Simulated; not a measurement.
## Energy, volume and coordination in Ge₃Pt

The calculation used DFT PBE, scalar-relativistic, plane waves, PAW. All cells share a 420 eV cutoff and Γ-centred k meshes spaced at most about 0.3 Å⁻¹ (about 0.25 or finer for metals, 2π included). No spin polarisation.

Temperature and zero-point effects are left out. Rows are sorted by volume; energies count from the lowest form computed. Coordination counts Ge atoms around Pt (those within 1.25 times the shortest such distance or 1.15 times the sum of covalent radii, 1.27 where that leaves under three; a plus sign parts nearer from farther groups). The table shows 5 of 7 forms computed.

```csv
row,form,source,atoms,coordination,V (Å³/atom),gap on mesh (eV),ΔE (meV/atom)
1,"BiF3 (D0_3) type, Fm-3m",invented,4,Pt 8+6,17.7,0,143
2,"Cu3Au (L1_2) type, Pm-3m",invented,4,Pt 12,17.8,0,?
3,"A15 type, Pm-3n",invented,8,Pt 12,18.0,0,154
4,R-3m,invented,8,Pt 3+3+3,18.1,0,0
5,Im-3m,invented,4,Pt 6,18.5,0,57
```

The cell of row 2:

```cif
data_structure
_symmetry_space_group_name_H-M 'Pm-3m'
_symmetry_Int_Tables_number 221
_cell_length_a 4.1478
_cell_length_b 4.1478
_cell_length_c 4.1478
_cell_angle_alpha 90.000
_cell_angle_beta 90.000
_cell_angle_gamma 90.000
_cell_volume 71.36
loop_
_atom_site_label
_atom_site_type_symbol
_atom_site_symmetry_multiplicity
_atom_site_Wyckoff_symbol
_atom_site_fract_x
_atom_site_fract_y
_atom_site_fract_z
_atom_site_occupancy
Ge1 Ge 3 c 0.00000 0.50000 0.50000 1
Pt1 Pt 1 a 0.00000 0.00000 0.00000 1
```

**Question.** Estimate the missing energy, and say where the row ranks.

**Answer.** 163 meV/atom, which puts it above row 3, the highest in the table. Counting Ge atoms around Pt, row 2 has Pt 12 and the lowest form (row 4) has Pt 3+3+3.

An observed structure of this formula, if there is one, may be missing.

For metals, differences of a few meV/atom aren't resolved. Spin–orbit coupling, which can matter for Pt, is left out. Cells relaxed within their symmetry can be saddle points. Some structure types and database cells were kept out of the candidates from the start, so a known form may be missing.

The three forms with the most Ge around Pt, BiF3, A15 and Cu3Au, lie well above the two more open ones, although they are the densest or nearly so. Efficient packing is therefore not what decides the energy at this composition. The likely reason is the Ge majority: its 4p electrons favour a few short, directional bonds, both to Ge and to Pt. In the Cu3Au type every Ge instead shares its valence electrons among 12 equally distant neighbours, eight of them Ge, too many for strong covalent bonds.

Coordination number alone doesn't fix the order, however. Im-3m, with Pt 6, lies above R-3m, with Pt 3+3+3, so the Ge–Ge network and the freedom to split distances probably matter as well. The cubic site in Im-3m holds all six Pt–Ge contacts equal, whereas R-3m can make some shorter than others.

The energies rank forms of one composition only, and leave open whether Ge₃Pt would survive against separation into Ge and a Pt-richer germanide.
